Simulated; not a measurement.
**YbInGe: reading a single point**

```
CELL_PARAMETERS angstrom
2.27053 3.93268 0.00000
-2.27053 3.93268 7.37961
4.54107 0.00000 7.37961
ATOMIC_POSITIONS crystal
Ge 0.35570 0.31100 0.97760
Ge 0.85570 0.81100 0.47760
Ge 0.10565 0.22765 0.56095
Ge 0.60565 0.72765 0.06095
Yb 0.00295 0.99705 0.99705
Yb 0.50295 0.49705 0.49705
Yb 0.25295 0.74705 0.74705
Yb 0.75295 0.24705 0.24705
In 0.15000 0.51670 0.18330
In 0.65000 0.01670 0.68330
In 0.39995 0.93335 0.26665
In 0.89995 0.43335 0.76665
```

The numbers come from plane-wave PAW DFT: PBE, with U = 5.09 eV and J = 0.42 eV on Yb f (all-electron-ortho-atomic projectors), collinear spin, 420 eV, 4×3×3 (shifted by 0.5, 0, 0 steps) k points, gaussian occupations (width 0.0219 eV). Nothing was relaxed.

The state carries no moments; the state need not be the lowest.

(1) Is the cell too large or too small?

(2) How is the charge shared?

(3) Where is the largest force?

(4) What happens at the Fermi level?

(5) What do density and ELF say about some of the short contacts?

Origin: a known structure type with other elements, at an estimated volume, so it need not be a known compound. Caveats: the k mesh is coarse if the cell is a metal.

Results:

(1) The pressure is 8.3 GPa (compression positive), so with the atoms held at these fractions the cell would first expand. The principal stresses 5.9, 9.4, 9.6 GPa differ, so its shape would change too.

(2) Bader charges in e: Yb +1.09, In -0.19, Ge -0.90. In the mean Yb gives up most and Ge takes most.

(3) The largest is on In11 (and as large on other atoms): 0.58 eV/Å, components (0.04, -0.02, 0.58). It makes 74° with the line to a nearest neighbour, Ge2 at 2.70 Å.

(4) It is a metal, with about 9.6 states/eV a cell as the mean within 0.25 eV of the Fermi level, mostly Yb d (39 %), In p (20 %) and Ge p (16 %).

(5) Ge–In at 2.70 Å: least valence density 0.33 e/Å³ and ELF 0.46 there. Ge–Yb at 3.03 Å: least valence density 0.17 e/Å³ and ELF 0.13 there. Yb–In at 3.03 Å: least valence density 0.17 e/Å³ and ELF 0.12 there. These are pseudo-fields; inside the PAW spheres they differ from the all-electron ones.

Cost: the run behind this (12 atoms in its input) took 4.1 min (wall time) on 2 threads (processor not recorded). The program was a development build.
